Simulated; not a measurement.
## BiPO4 — O-17 nuclear quadrupole resonance

Cell: an entry of the Crystallography Open Database (COD; perhaps a calculated or model structure), ions relaxed with PBE at fixed cell.

Space group P2_1/c (No. 14); a = 6.4764, b = 6.9408, c = 8.1774 Å, β = 126.61°.

```
site  Wyckoff  site symmetry       x       y       z
  Bi       4e              1  0.8058  0.1471  0.7173
   P       4e              1  0.3147  0.1620  0.7008
  O9       4e              1  0.1825  0.0048  0.7414
 O13       4e              1  0.1361  0.3419  0.6207
 O17       4e              1  0.3521  0.1031  0.5346
 O21       4e              1  0.5957  0.2044  0.8850
```

One atom of each set is listed.

The numbers come from a DFT calculation (r2SCAN, plane waves and PAW, scalar-relativistic, 500 eV cutoff, Γ-centred 5×4×4 k-points, Fermi–Dirac smearing 0.02 eV).

O-17: I = 5/2, Q = -25.58 mb (year-2017 value). Static lattice, zero field.

Q: Predict the zero-field O-17 lines of each site.

A: For I = 5/2 and η = 0 the lines are 3|C_Q|/20 and twice that; η pulls their ratio below 2. At large η the states mix, and weaker lines appear at sums of the main ones; lines under 5 % of the strongest are left out.

```json
{"site": "O9", "atoms": "4", "V_zz (10²¹ V/m²)": "8.79", "C_Q (MHz)": "-5.44", "η": "0.51", "line frequencies (MHz)": "1.02, 1.56"}
{"site": "O13", "atoms": "4", "V_zz (10²¹ V/m²)": "8.51", "C_Q (MHz)": "-5.26", "η": "0.59", "line frequencies (MHz)": "1.05, 1.49"}
{"site": "O17", "atoms": "4", "V_zz (10²¹ V/m²)": "8.38", "C_Q (MHz)": "-5.18", "η": "0.72", "line frequencies (MHz)": "1.13, 1.44, 2.56"}
{"site": "O21", "atoms": "4", "V_zz (10²¹ V/m²)": "8.77", "C_Q (MHz)": "-5.42", "η": "0.68", "line frequencies (MHz)": "1.15, 1.51"}
```

At O9, O13, O17 and O21 V_zz points along its bond to P (within 6°) in each case.

The largest force is 0.6 eV/Å, so the atoms aren't at the calculated equilibrium and relaxing them would move these values.

Timing: the run behind this (24 atoms in its input) took 3.8 min (wall time) on one thread of Arm Neoverse V1. Command: `dft run input.yaml --threads 1 --pin off --max-ram 3072MiB --backend cpu --events-out ev --progress --plain --runs-dir out`. The host was shared with other jobs. The program was a development build.
